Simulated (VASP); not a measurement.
PtS2: single point with PBE+D3(BJ)

The system is PtS2, a slab with vacuum.

```xyz
3
Lattice="3.5412 0.0000 0.0000 -1.7706 3.0668 0.0000 0.0000 0.0000 22.4678" Properties=species:S:1:pos:R:3 pbc="T T T"
Pt    0.0000    0.0000    5.7419
S     0.0000    2.0445    6.9839
S     1.7706    1.0223    4.5000
```

The cell was built by a generator and needn't be a form met in nature.

The cell isn't the ideal one: the lower layer alone in the bilayer's cell.

| Quantity | Value |
| --- | --- |
| Program | VASP 6.6.1 |
| Task | single point |
| Functional | PBE |
| Dispersion | D3(BJ) |
| Potentials or basis | VASP PAW PBE potentials, release 64 (Pt, S) |
| Cutoff | 520 eV |
| k mesh | 9 × 9 × 1 |
| Occupations | gaussian, width 0.05 eV |
| Spin | no spin polarisation |
| Dipole correction | yes |
| Further INCAR settings | ALGO = Normal; EDIFF = 1e-07; NBANDS = 18 |

| Property | Result |
| --- | --- |
| Largest force | 0.039 eV/Å |
| Band gap on the k mesh | 1.84 eV, indirect (least direct gap 1.92 eV) |
| Dispersion energy per atom | -0.276 eV |
| Ionisation potential of the upper face | 6.36 eV |

Forces on the atoms (eV/Å):
```
Pt   0.000  0.000  0.000
S    0.000  0.000 -0.039
S    0.000  0.000  0.039
```

Levels at points of the mesh, in eV from the valence-band top:
```tsv
k point	band 9	band 10	band 11	band 12	band 13	band 14
(0.00, 0.00, 0.00)	-0.67	-0.20	-0.20	3.27	3.27	5.46
```

Run time: 60 s on 1 thread of Intel(R) Xeon(R) 6975P-C (Granite Rapids), with other jobs on the host, peak memory 0.38 GiB.

Caveat: spin-orbit coupling is left out, which moves the levels of the heavy elements.
